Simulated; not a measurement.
Level of theory: DFT PBE, scalar-relativistic, plane waves, PAW. All cells share a 420 eV cutoff and Γ-centred k meshes spaced about 0.3 Å⁻¹ or finer (0.25 for metals, 2π included). These runs have no spin polarisation.

This relaxed CoSnTeN cell comes from a structure search over trial cells.

```
Co Sn Te N
1.0
     3.59245    0.00000    0.00000
    -1.79622    3.11115    0.00000
     0.00000    0.00000    7.00681
Co Sn Te N
1 1 1 1
Direct
  0.66667 0.33333 0.35111
  0.33333 0.66667 0.74330
  0.00000 0.00000 0.16772
  0.66667 0.33333 0.61157
```

Wave vectors count in units of this cell's reciprocal vectors.

Problem. Is this structure dynamically stable, and if not, what does it turn into?

Solution. No. The phonons on a 2×2×1 q mesh of the computed 4-atom cell go imaginary, to 77i cm⁻¹ at q = (0.00, -0.50, 0.00). (Phonon run: 12×12×6 k mesh, Gaussian smearing of 0.10 eV.) With atoms moved at random and symmetry off, it falls by 19 meV/atom into Pm (No. 6). Conventional cell: a = 6.150 Å, b = 3.559 Å, c = 7.136 Å, β = 91.7°. Co on its first site has 1 N at 1.82 Å and 3 Te at 2.44–2.45 Å; Sn on its first site has 3 N at 2.24–2.25 Å, 3 Co at 3.28–3.32 Å, 2 Te at 3.47 Å, 6 Sn at 3.55–3.56 Å, 2 Te at 4.10–4.20 Å and 3 N at 4.20–4.21 Å; Te on its first site is surrounded by 3 Co at 2.45–2.47 Å; around N on its first site lie 1 Co at 1.82 Å and 3 Sn at 2.24 Å; 4 more sites not described.

```
Co Sn Te N
1.0
     6.15008    0.00000    0.00000
     0.00000    3.55883    0.00000
    -0.21193    0.00000    7.13315
Co Sn Te N
2 2 2 2
Direct
  0.21321 0.50000 0.36057
  0.62537 0.00000 0.34808
  0.33624 0.00000 0.73442
  0.83630 0.50000 0.74151
  0.50053 0.50000 0.13055
  0.99253 0.00000 0.21719
  0.16282 0.50000 0.60999
  0.66631 0.00000 0.60508
```

Weakly bound directions are ill-defined at this level, which has no dispersion term. Spin–orbit coupling, which can matter for Te, is left out. Spin polarisation was left out, though Co can carry moments; a magnetic state may lie lower. Phonons of metals hang on the k mesh and the smearing.

Wall time of the runs, where recorded: PBE cell relaxation (2 runs, 4 to 8 atoms), 3.4 to 3.9 min each on 1 to 4 threads; PBE phonon run, 8.3 min on 3 threads. They ran on Arm Neoverse V1. Launch command of the longest: `dft run input.yaml --threads 3 --pin off --max-ram 7680MiB --backend cpu --events-out ev --progress --plain --runs-dir out`. The times give a sense of scale, and aren't a controlled comparison. The hosts were shared, and the program was a development build.
